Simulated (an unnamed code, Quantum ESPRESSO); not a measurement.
# Thickness dependence of honeycomb InSb, part 2 of 8

Aim: screening, gap and ionisation potential of honeycomb InSb against the number of layers.

Quantum ESPRESSO 7.5; plane-wave DFT, PBEsol, GBRV ultrasoft pseudopotentials; geometry by the unnamed code with PAW datasets.

So far: The starting structure; Relaxation with the unnamed code, 1 layer.

## 3. Self-consistent run, 1 layer: no field

The zero-field run is the reference. tefield and dipfield are on already, so that all runs share k-points and boundary.

Level of this step: plane-wave DFT, PBEsol, GBRV ultrasoft pseudopotentials (Quantum ESPRESSO 7.5).

The input, n1.f0.in:

```
&control
  prefix = 'n1.f0'
  outdir = './out'
  pseudo_dir = './pseudo'
  calculation = 'scf'
  tprnfor = .true.
  tefield = .true.
  dipfield = .true.
/
&system
  ibrav = 0
  nat = 2
  ntyp = 2
  ecutwfc = 40
  ecutrho = 200
  occupations = 'smearing'
  smearing = 'fd'
  degauss = 0.004
  edir = 3
  emaxpos = 0.97
  eopreg = 0.04
  eamp = 0.0
  nbnd = 18
/
&electrons
  conv_thr = 1e-09
  mixing_beta = 0.4
  electron_maxstep = 120
  mixing_mode = 'plain'
/
ATOMIC_SPECIES
  Sb  121.7600  sb_pbesol_v1.4.uspp.F.UPF
  In  114.8180  in_pbesol_v1.4.uspp.F.UPF
CELL_PARAMETERS angstrom
  4.67344887622271 0.00000000000000 0.00000000000000
  -2.33672443811135 4.04732545009670 -0.00000000000000
  0.00000000000000 -0.00000000000000 17.75000000000000
ATOMIC_POSITIONS crystal
  Sb  0.666666666667 0.333333333333 0.478351124341
  In  0.333333333333 0.666666666667 0.521648875659
K_POINTS automatic
  6 6 1 0 0 0
```

On the command line:

```console
$ OMP_NUM_THREADS=1 mpirun -n 4 pw.x -nk 2 -in n1.f0.in > n1.f0.out
```

The log of the run:

```text
Program PWSCF v.7.5 starts
[citation notice left out]

     Parallel version (MPI & OpenMP), running on       4 processor cores
     Number of MPI processes:                 4
     Threads/MPI process:                     1

     MPI processes distributed on     1 nodes
[...]
Current dimensions of program PWSCF are:
     Max number of different atomic species (ntypx) = 10
     Max number of k-points (npk) =  40000
     Max angular momentum in pseudopotentials (lmaxx) =  4
     Presently no symmetry can be used with electric field

     K-points division:     npool     =       2
     R & G space division:  proc/nbgrp/npool/nimage =       2
     Subspace diagonalization in iterative solution of the eigenvalue problem:
     a serial algorithm will be used

     Parallelization info
     --------------------
     sticks:   dense  smooth     PW     G-vecs:    dense   smooth      PW
     Min         534     426    131                54074    38740    6649
     Max         535     433    134                54089    38741    6650
     Sum        1069     859    265               108163    77481   13299

     Using Slab Decomposition

     bravais-lattice index     =            0
     lattice parameter (alat)  =       8.8315  a.u.
     unit-cell volume          =    2265.6905 (a.u.)^3
     number of atoms/cell      =            2
     number of atomic types    =            2
     number of electrons       =        28.00
     number of Kohn-Sham states=           18
     kinetic-energy cutoff     =      40.0000  Ry
     charge density cutoff     =     200.0000  Ry
     scf convergence threshold =      1.0E-09
     mixing beta               =       0.4000
     number of iterations used =            8  plain     mixing
     Exchange-correlation= SLA  PW   PSX  PSC
                           (   1   4  10   8   0   0   0)

     celldm(1)=   8.831538  celldm(2)=   0.000000  celldm(3)=   0.000000
     celldm(4)=   0.000000  celldm(5)=   0.000000  celldm(6)=   0.000000

     crystal axes: (cart. coord. in units of alat)
               a(1) = (   1.000000   0.000000   0.000000 )
               a(2) = (  -0.500000   0.866025  -0.000000 )
               a(3) = (   0.000000  -0.000000   3.798052 )

     reciprocal axes: (cart. coord. in units 2 pi/alat)
               b(1) = (  1.000000  0.577350  0.000000 )
               b(2) = ( -0.000000  1.154701  0.000000 )
               b(3) = ( -0.000000  0.000000  0.263293 )

     PseudoPot. # 1 for Sb read from file:
     ./pseudo/sb_pbesol_v1.4.uspp.F.UPF
     Pseudo is Ultrasoft + core correction, Zval = 15.0
     Generated by new atomic code, or converted to UPF format
     Using radial grid of  891 points,  6 beta functions with:
                l(1) =   0
                l(2) =   0
                l(3) =   1
                l(4) =   1
                l(5) =   2
                l(6) =   2
     Q(r) pseudized with  8 coefficients,  rinner =    1.350   1.350   1.350
                                                       1.350   1.350

     PseudoPot. # 2 for In read from file:
     ./pseudo/in_pbesol_v1.4.uspp.F.UPF
     Pseudo is Ultrasoft + core correction, Zval = 13.0
     Generated by new atomic code, or converted to UPF format
     Using radial grid of  889 points,  6 beta functions with:
                l(1) =   0
                l(2) =   0
                l(3) =   1
                l(4) =   1
                l(5) =   2
                l(6) =   2
     Q(r) pseudized with  6 coefficients,  rinner =    1.400   1.400   1.400
                                                       1.400   1.400

     atomic species   valence    mass     pseudopotential
     Sb               15.00   121.76000     Sb( 1.00)
     In               13.00   114.81800     In( 1.00)

     No symmetry found

   Cartesian axes

     site n.     atom                  positions (alat units)
         1        Sb     tau(   1) = (   0.5000000   0.2886751   1.8168023  )
         2        In     tau(   2) = (  -0.0000000   0.5773503   1.9812493  )

     number of k points=    20  Fermi-Dirac smearing, width (Ry)=  0.0040
                       cart. coord. in units 2pi/alat
        k(    1) = (   0.0000000   0.0000000   0.0000000), wk =   0.0555556
        k(    2) = (   0.0000000   0.1924501   0.0000000), wk =   0.1111111
        k(    3) = (   0.0000000   0.3849002   0.0000000), wk =   0.1111111
        k(    4) = (   0.0000000  -0.5773503   0.0000000), wk =   0.0555556
        k(    5) = (   0.1666667   0.0962250   0.0000000), wk =   0.1111111
        k(    6) = (   0.1666667   0.2886751   0.0000000), wk =   0.1111111
        k(    7) = (   0.1666667   0.4811252   0.0000000), wk =   0.1111111
        k(    8) = (   0.1666667  -0.4811252   0.0000000), wk =   0.1111111
        k(    9) = (   0.1666667  -0.2886751   0.0000000), wk =   0.1111111
        k(   10) = (   0.1666667  -0.0962250   0.0000000), wk =   0.1111111
[...]
k(   20) = (  -0.5000000  -0.8660254   0.0000000), wk =   0.0555556

     Dense  grid:   108163 G-vectors     FFT dimensions: (  40,  40, 160)

     Smooth grid:    77481 G-vectors     FFT dimensions: (  36,  36, 135)

     Initial potential from superposition of free atoms

     starting charge      25.5000, renormalised to      28.0000

     negative rho (up, down):  7.744E-04 0.000E+00

     Adding external electric field

     Computed dipole along edir(3) :
        Dipole                0.5411 Ry au,          1.3752 Debye
        Dipole field          0.0030 Ry au,

        Potential amp.       -0.1933 Ry
        Total length         32.2009 bohr

     Starting wfcs are   18 randomized atomic wfcs

     Self-consistent Calculation

     iteration #  1     ecut=    40.00 Ry     beta= 0.40
     Davidson diagonalization with overlap
     ethr =  1.00E-02,  avg # of iterations =  9.1

     Adding external electric field

     Computed dipole along edir(3) :
        Dipole               -2.7075 Ry au,         -6.8817 Debye
        Dipole field         -0.0150 Ry au,

        Potential amp.        0.9671 Ry
        Total length         32.2009 bohr

     total energy              =    -316.09058473 Ry
     estimated scf accuracy    <       6.16451190 Ry

     iteration #  2     ecut=    40.00 Ry     beta= 0.40
[...]
Dipole               -0.2248 Ry au,         -0.5713 Debye
[...]
total energy              =    -317.43114513 Ry
     estimated scf accuracy    <       1.38772258 Ry

     iteration #  3     ecut=    40.00 Ry     beta= 0.40
[...]
negative rho (up, down):  2.072E-07 0.000E+00

[...]
Dipole               -0.4769 Ry au,         -1.2122 Debye
[...]
total energy              =    -317.70156186 Ry
     estimated scf accuracy    <       0.24380677 Ry

     iteration #  4     ecut=    40.00 Ry     beta= 0.40
[...]
negative rho (up, down):  7.237E-06 0.000E+00

[...]
Dipole               -0.0618 Ry au,         -0.1570 Debye
[...]
total energy              =    -317.72566470 Ry
     estimated scf accuracy    <       0.02879733 Ry

     iteration #  5     ecut=    40.00 Ry     beta= 0.40
[...]
negative rho (up, down):  6.881E-05 0.000E+00

[...]
Dipole                0.0984 Ry au,          0.2500 Debye
[...]
total energy              =    -317.72703878 Ry
     estimated scf accuracy    <       0.00356171 Ry

     iteration #  6     ecut=    40.00 Ry     beta= 0.40
[...]
negative rho (up, down):  1.202E-04 0.000E+00

[...]
Dipole                0.1142 Ry au,          0.2902 Debye
[...]
total energy              =    -317.72714046 Ry
     estimated scf accuracy    <       0.00042921 Ry

     iteration #  7     ecut=    40.00 Ry     beta= 0.40
[...]
negative rho (up, down):  1.626E-04 0.000E+00

[...]
Dipole                0.1294 Ry au,          0.3289 Debye
[...]
total energy              =    -317.72721400 Ry
     estimated scf accuracy    <       0.00006147 Ry

     iteration #  8     ecut=    40.00 Ry     beta= 0.40
[...]
negative rho (up, down):  2.692E-04 0.000E+00

[...]
Dipole                0.1304 Ry au,          0.3314 Debye
[...]
total energy              =    -317.72722815 Ry
     estimated scf accuracy    <       0.00000522 Ry

     iteration #  9     ecut=    40.00 Ry     beta= 0.40
[...]
negative rho (up, down):  2.718E-04 0.000E+00

[...]
Dipole                0.1290 Ry au,          0.3280 Debye
[...]
total energy              =    -317.72722847 Ry
     estimated scf accuracy    <       0.00000080 Ry

     iteration # 10     ecut=    40.00 Ry     beta= 0.40
[...]
negative rho (up, down):  2.911E-04 0.000E+00

[...]
Dipole                0.1295 Ry au,          0.3292 Debye
[...]
total energy              =    -317.72722860 Ry
     estimated scf accuracy    <       0.00000006 Ry

     iteration # 11     ecut=    40.00 Ry     beta= 0.40
[...]
negative rho (up, down):  2.932E-04 0.000E+00

[...]
Dipole                0.1295 Ry au,          0.3291 Debye
[...]
total energy              =    -317.72722864 Ry
     estimated scf accuracy    <          3.0E-09 Ry

     iteration # 12     ecut=    40.00 Ry     beta= 0.40
[...]
negative rho (up, down):  2.952E-04 0.000E+00

[...]
Dipole                0.1294 Ry au,          0.3290 Debye
[...]
End of self-consistent calculation

          k = 0.0000 0.0000 0.0000 (  9637 PWs)   bands (ev):

   -30.4265 -30.4265 -30.3909 -30.3909 -30.3907 -16.6414 -16.5795 -16.5795
   -16.5096 -16.5096 -11.7771  -4.8069  -2.5136  -2.5136  -1.8575   0.4201
     1.5813   1.5814

          k = 0.0000 0.1925 0.0000 (  9635 PWs)   bands (ev):

   -30.4267 -30.4262 -30.3910 -30.3908 -30.3905 -16.6369 -16.5851 -16.5785
   -16.5119 -16.5039 -11.5798  -5.2858  -3.5568  -2.8810  -0.6603   0.4716
     1.5191   2.2521

          k = 0.0000 0.3849 0.0000 (  9680 PWs)   bands (ev):

   -30.4270 -30.4256 -30.3912 -30.3908 -30.3901 -16.6298 -16.5944 -16.5775
   -16.5170 -16.4918 -11.0729  -6.7077  -3.4304  -3.3666  -0.8377   0.1014
     2.2631   3.1158

          k = 0.0000-0.5774 0.0000 (  9692 PWs)   bands (ev):

   -30.4272 -30.4254 -30.3913 -30.3907 -30.3899 -16.6282 -16.5971 -16.5773
   -16.5195 -16.4854 -10.7096  -7.4670  -3.6532  -3.0054  -1.2187  -0.2079
     2.8211   3.9134

          k = 0.1667 0.0962 0.0000 (  9635 PWs)   bands (ev):

   -30.4267 -30.4262 -30.3910 -30.3908 -30.3905 -16.6369 -16.5851 -16.5785
   -16.5119 -16.5039 -11.5798  -5.2858  -3.5568  -2.8810  -0.6603   0.4716
     1.5191   2.2521

          k = 0.1667 0.2887 0.0000 (  9659 PWs)   bands (ev):

   -30.4268 -30.4259 -30.3911 -30.3908 -30.3902 -16.6305 -16.5924 -16.5783
   -16.5152 -16.4956 -11.2214  -6.2775  -3.6582  -3.4303  -0.3266   0.8357
     1.4879   2.5316

[...]
the Fermi energy is    -2.1563 ev

!    total energy              =    -317.72722865 Ry
     estimated scf accuracy    <          2.1E-10 Ry
     smearing contrib. (-TS)   =      -0.00001311 Ry
     internal energy E=F+TS    =    -317.72721554 Ry

     The total energy is F=E-TS. E is the sum of the following terms:
     one-electron contribution =    -769.34485649 Ry
     hartree contribution      =     391.80010304 Ry
     xc contribution           =     -80.82258803 Ry
     ewald contribution        =     140.64003303 Ry
     electric field correction =       0.00009290 Ry

     convergence has been achieved in  12 iterations

     negative rho (up, down):  2.952E-04 0.000E+00

     Forces acting on atoms (cartesian axes, Ry/au):

     atom    1 type  1   force =     0.00000012    0.00000008    0.00601457
     atom    2 type  2   force =    -0.00000012   -0.00000008   -0.00601457

     Total force =     0.008506     Total SCF correction =     0.000029

[...]
=------------------------------------------------------------------------------=
   JOB DONE.
=------------------------------------------------------------------------------=
[key lines of the parts left out:]
Dipole field          0.0007 Ry au,
```

Read from the output:

* free energy: -4322.8992 eV
* energy at zero smearing: -4322.8991 eV
* Fermi energy: -2.156 eV
* dipole along the normal: 0.06850 e·Å
* valence top, on the run's zero: -2.514 eV
* conduction bottom, on the run's zero: -1.857 eV
* gap by band count: 0.6561 eV

The run needed 12 iterations to bring the estimated error under 1e-09 Ry; the largest force on any atom, held or free, is 0.15 eV/Å.

## 4. Potential by pp.x, 1 layer

The vacuum level is read from the electrostatic potential (plot_num = 11), averaged over planes.

The input, n1.f0.pot.in:

```
&inputpp
  prefix = 'n1.f0'
  outdir = './out'
  filplot = 'n1.f0.pot.dat'
  plot_num = 11
/
```

On the command line:

```console
$ OMP_NUM_THREADS=1 mpirun -n 4 pp.x -in n1.f0.pot.in > n1.f0.pot.out
```

The log of the run:

```text
[banner, memory and clock lines left out]
Program POST-PROC v.7.5 starts

          URL

     ./out/n1.f0.save/

     IMPORTANT: XC functional enforced from input :
     Exchange-correlation= PBESOL
                           (   1   4  10   8   0   0   0)
     Any further DFT definition will be discarded
     Please, verify this is what you really want

     negative rho (up, down):  2.952E-04 0.000E+00

     Adding external electric field

     Computed dipole along edir(3) :
        Dipole                0.1294 Ry au,          0.3290 Debye
        Dipole field          0.0007 Ry au,

        Potential amp.       -0.0462 Ry
        Total length         32.2009 bohr

     Calling punch_plot, plot_num =  11

     Adding external electric field

     Computed dipole along edir(3) :
        Dipole                0.1294 Ry au,          0.3290 Debye
        Dipole field          0.0007 Ry au,

        Potential amp.       -0.0462 Ry
        Total length         32.2009 bohr

     Writing data to file  n1.f0.pot.dat
     Message from routine chdens:
     namelist plot not found or invalid, exiting
```

Read from the output:

| Quantity | Value |
| --- | --- |
| slope of the potential above | 7.69e-5 eV/Å |
| upper vacuum line continued to the top atoms, over the valence top | 4.551 eV |
| slope of the potential below | -5.43e-5 eV/Å |
| lower vacuum line continued to the bottom atoms, over the valence top | 5.206 eV |
| vacuum level at the upper face over the valence top of the mesh | 4.551 eV |
| vacuum level at the lower face over the valence top of the mesh | 5.206 eV |

Electrostatic potential energy of an electron, with the sawtooth; zero at the highest filled level of the SCF mesh. Potential energy, planar mean against z:

```
z (Å)  potential energy, planar mean (eV)
  0.0                                5.04
  0.5                                5.21
  1.0                                5.21
  1.5                                5.21
  2.0                                5.21
  2.5                                5.21
  3.0                                5.21
  3.5                                5.21
  4.0                                5.21
  4.5                                5.21
  5.0                                5.20
  5.5                                5.19
  6.0                                5.15
  6.5                                5.00
  7.0                                4.44
  7.5                                2.39
  8.0                               -3.58
  8.5                               -9.89
  9.0                               -11.2
  9.5                               -6.36
 10.0                              -0.117
 10.5                                3.40
 11.0                                4.23
 11.5                                4.46
 12.0                                4.53
 12.5                                4.54
 13.0                                4.55
 13.5                                4.55
 14.0                                4.55
 14.5                                4.55
 15.0                                4.55
 15.5                                4.55
 16.0                                4.55
 16.5                                4.55
 17.0                                4.55
 17.5                                4.81
```

## 5. Self-consistent run, 1 layer: field 0.1 V/Å

eamp is the field in Hartree atomic units (1 a.u. = 51.42 V/Å). With dipfield on, it is the field in the vacuum beside an isolated sheet. The run starts from the density of the one before.

n1.f1.in, as its differences from the input of step 3:

```diff
@@ -1,3 +1,3 @@
 &control
-  prefix = 'n1.f0'
+  prefix = 'n1.f1'
   outdir = './out'
@@ -21,3 +21,3 @@
   eopreg = 0.04
-  eamp = 0.0
+  eamp = 0.00194469
   nbnd = 18
@@ -29,2 +29,3 @@
   mixing_mode = 'plain'
+  startingpot = 'file'
 /
```

On the command line:

```console
$ cp -r out/n1.f0.save out/n1.f1.save
$ OMP_NUM_THREADS=1 mpirun -n 4 pw.x -nk 2 -in n1.f1.in > n1.f1.out
```

The log of the run:

```text
[banner, memory and clock lines left out]
Program PWSCF v.7.5 starts
[...]
number of electrons       =        28.00
     number of Kohn-Sham states=           18
     kinetic-energy cutoff     =      40.0000  Ry
     charge density cutoff     =     200.0000  Ry
[...]
number of k points=    20  Fermi-Dirac smearing, width (Ry)=  0.0040
[...]
Dense  grid:   108163 G-vectors     FFT dimensions: (  40,  40, 160)
[...]
The initial density is read from file :
[...]
negative rho (up, down):  2.952E-04 0.000E+00
[...]
Starting wfcs are   18 randomized atomic wfcs
[...]
negative rho (up, down):  2.951E-04 0.000E+00
[...]
estimated scf accuracy    <       0.00270822 Ry
[...]
negative rho (up, down):  2.949E-04 0.000E+00
[...]
estimated scf accuracy    <       0.00322964 Ry
[...]
negative rho (up, down):  2.952E-04 0.000E+00
[...]
estimated scf accuracy    <       0.00000388 Ry
[...]
negative rho (up, down):  2.955E-04 0.000E+00
[...]
estimated scf accuracy    <       0.00000095 Ry
[...]
negative rho (up, down):  2.956E-04 0.000E+00
[...]
estimated scf accuracy    <       0.00000003 Ry
[...]
negative rho (up, down):  2.956E-04 0.000E+00
[...]
estimated scf accuracy    <          7.1E-09 Ry
[...]
negative rho (up, down):  2.956E-04 0.000E+00
[...]
Computed dipole along edir(3) :
        Dipole                0.2005 Ry au,          0.5097 Debye
        Dipole field          0.0011 Ry au,
        E field amplitude [Ha a.u.]:  1.9447E-03
        Potential amp.        0.0536 Ry
        Total length         32.2009 bohr
[...]
the Fermi energy is    -2.1476 ev
!    total energy              =    -317.72787049 Ry
     estimated scf accuracy    <          2.7E-10 Ry
     smearing contrib. (-TS)   =      -0.00001378 Ry
     internal energy E=F+TS    =    -317.72785671 Ry
[...]
one-electron contribution =    -769.34933321 Ry
     hartree contribution      =     391.80510359 Ry
     xc contribution           =     -80.82310318 Ry
     ewald contribution        =     140.64003303 Ry
     electric field correction =      -0.00055694 Ry
     convergence has been achieved in   7 iterations
     negative rho (up, down):  2.956E-04 0.000E+00
[...]
Total force =     0.008046     Total SCF correction =     0.000144
[...]
```

This step gave:

- free energy: -4322.9079 eV
- energy at zero smearing: -4322.9078 eV
- Fermi energy: -2.148 eV
- dipole along the normal: 0.1061 e·Å
- valence top, on the run's zero: -2.501 eV
- conduction bottom, on the run's zero: -1.852 eV
- gap by band count: 0.6488 eV

## 6. Electrostatic potential, 1 layer

The input, n1.f1.pot.in:

```
&inputpp
  prefix = 'n1.f1'
  outdir = './out'
  filplot = 'n1.f1.pot.dat'
  plot_num = 11
/
```

On the command line:

```console
$ OMP_NUM_THREADS=1 mpirun -n 4 pp.x -in n1.f1.pot.in > n1.f1.pot.out
```

This step gave:

* slope of the potential above: 0.1001 eV/Å
* upper vacuum line continued to the top atoms, over the valence top: 4.411 eV
* slope of the potential below: 0.09993 eV/Å
* lower vacuum line continued to the bottom atoms, over the valence top: 5.349 eV

The slope in the vacuum is 0.100 eV/Å for an applied 0.10 V/Å, as it should be.

(Part 2 of 8 ends here.)

[Logs are printed without paths, hosts, clocks, repeated set-up lines and the standing remarks that a program may print on its own settings, such as how far it seeks lower states.]

[Hosts, paths, dates, database ids (printed as entryN), source tags and the programs' standing remarks are cut or masked in the printed files.]

[Maps of the electrostatic potential energy from the unnamed code leave out the sawtooth potential of an applied field or a dipole correction, so their vacuum need not be flat; planar profiles and work functions include it.]
